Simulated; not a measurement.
Gradients around a point defect in SiC with Sn replacing Si

Defect: Sn replacing Si, neutral cell, 48 atoms; a supercell of SiC (wurtzite type, P6_3mc) built from an entry of the Crystallography Open Database (COD), with the ions relaxed around the defect (PBE).

```
Sn Si C
1.0
     6.15200    0.00000    0.00000
    -4.61400    7.99168    0.00000
     0.00000    0.00000   10.09600
Sn Si C
1 23 24
Direct
  0.16752 0.22358 0.00449
  0.16670 0.22228 0.50328
  0.16624 0.55784 0.00163
  0.16556 0.55619 0.50208
  0.16957 0.88776 0.00163
  0.16632 0.88775 0.50211
  0.66441 0.21934 0.00106
  0.66728 0.22301 0.50285
  0.67324 0.56092 0.00144
  0.66923 0.55673 0.50227
  0.65943 0.88476 0.00136
  0.66479 0.88711 0.50234
  0.33503 0.10980 0.25743
  0.33564 0.10952 0.74890
  0.33561 0.44727 0.25739
  0.33670 0.44870 0.74877
  0.33302 0.77756 0.25172
  0.33160 0.77673 0.75208
  0.82944 0.10955 0.25729
  0.82819 0.10899 0.74898
  0.83309 0.44423 0.25142
  0.83330 0.44433 0.75220
  0.83365 0.77806 0.25161
  0.83455 0.77826 0.75211
  0.16681 0.22248 0.21159
  0.16676 0.22249 0.69202
  0.16686 0.55491 0.18980
  0.16478 0.55595 0.68865
  0.16733 0.88970 0.18987
  0.16599 0.88758 0.68864
  0.66596 0.22129 0.18997
  0.66796 0.22381 0.68830
  0.66603 0.55543 0.18967
  0.66990 0.55672 0.68907
  0.66687 0.88931 0.18970
  0.66455 0.88655 0.68913
  0.33447 0.11024 0.44358
  0.34637 0.10068 0.93291
  0.33512 0.44654 0.44376
  0.35187 0.46801 0.93301
  0.33275 0.77738 0.43910
  0.32830 0.77495 0.93971
  0.83057 0.10981 0.44361
  0.80320 0.09901 0.93311
  0.83307 0.44426 0.43890
  0.83187 0.44288 0.94036
  0.83387 0.77816 0.43917
  0.83858 0.78156 0.93997
```

Atoms are numbered from 1 in the order listed; like atoms form one site, named after its first atom.

The defect sits at fractional position (0.1675, 0.2236, 0.0045).

Computed with an electronic-structure code: DFT, r2SCAN, plane waves and PAW, scalar-relativistic, 500 eV cutoff, Γ-centred 4×3×2 k-points, Fermi–Dirac smearing 0.01 eV.

V_zz is the principal component of the electric field gradient with the largest magnitude, and η = (V_xx − V_yy)/V_zz.

The last gradient column comes from a run on the pure host: its own cell of 4 atoms at the same lattice, r2SCAN, 12×12×7 k-points, ions relaxed with PBE. Small differences can come from the two k-meshes.

Task: List the sites by distance from the defect with their parameters.

Result: The run is not spin-polarised.

| site | atoms alike | distance (Å) | to the next image (Å) | V_zz (10²¹ V/m²) | η | V_zz (η) in the pure host |
| --- | --- | --- | --- | --- | --- | --- |
| Sn | 1 | 0.00 | 6.15 | 2.23 | 0.18 | Si 0.37 (0.00) |
| C38 | 1 | 2.07 | 4.65 | 0.78 | 0.68 | 0.20 (0.00) |
| C44 | 1 | 2.07 | 4.65 | 0.77 | 0.67 | 0.20 (0.00) |
| C40 | 1 | 2.08 | 6.27 | 0.74 | 0.32 | 0.20 (0.00) |
| C25 | 1 | 2.09 | 6.50 | 0.87 | 0.02 | 0.20 (0.00) |
| Si7 | 1 | 3.08 | 3.08 | 1.49 | 0.45 | 0.37 (0.00) |
| Si3 | 1 | 3.09 | 5.32 | 1.12 | 0.36 | 0.37 (0.00) |
| Si12 | 1 | 5.90 | 5.94 | 0.15 | 0.51 | 0.37 (0.00) |
| C41 | 1 | 6.42 | 6.44 | 0.20 | 0.32 | 0.20 (0.00) |

The nearest sites are listed, then the nearest (where missing) and the farthest of each element, and those where the tensor moves most: 9 of 48 sites, with |V_zz| up to 0.99 on the others.

Against the pure host, among the host's own atoms, the gradient tensor moves most on Si7 at 3.08 Å, by 1.28 along its most changed direction (V_zz from 0.37 to 1.49); on C41, the farthest listed (6.42 Å), it moves by 0.04. On C38, C44 and C40 the largest value lies along another axis than in the host, so the two V_zz can't be compared directly.

The impurity has 4 C at 2.07–2.09 Å; also 1 C at 3.15 Å. Its isomer shift, from the density at the nucleus and a line fitted to measured compounds (rms miss 0.14 mm/s), is 1.21 mm/s against SnO₂, with ΔE_Q = -0.19 mm/s.

The defect repeats with the cell of 48 atoms, so it feels its images. Si7, Si12 and C41 lie about as near to a second image as to the first, so V_zz and η there (zeros too) aren't those beside a lone defect. The shape of the repeated cell lowers the symmetry of the defect's site from 3m to 1, so η and the spread among like neighbours partly reflect the cell. Without spin–orbit coupling (the program notes it for Sn) the gradients can shift by some per cent, and by up to a factor of two, as the program warns. With these PAW files V_zz is typically within 2 to 3 % of all-electron values, but misses above 10 % occur on Sn.

Timing: of two timed runs behind this (inputs of 4 to 48 atoms), the shorter took 21 s of wall time and the longer 5.8 min, on one thread of Arm Neoverse N1 or Arm Neoverse V2. Launch command: `dft run input.yaml --threads 1 --pin off --max-ram 3072MiB --backend cpu --events-out ev --progress --plain --runs-dir out`. The machines were shared with other jobs. The program was a development build.
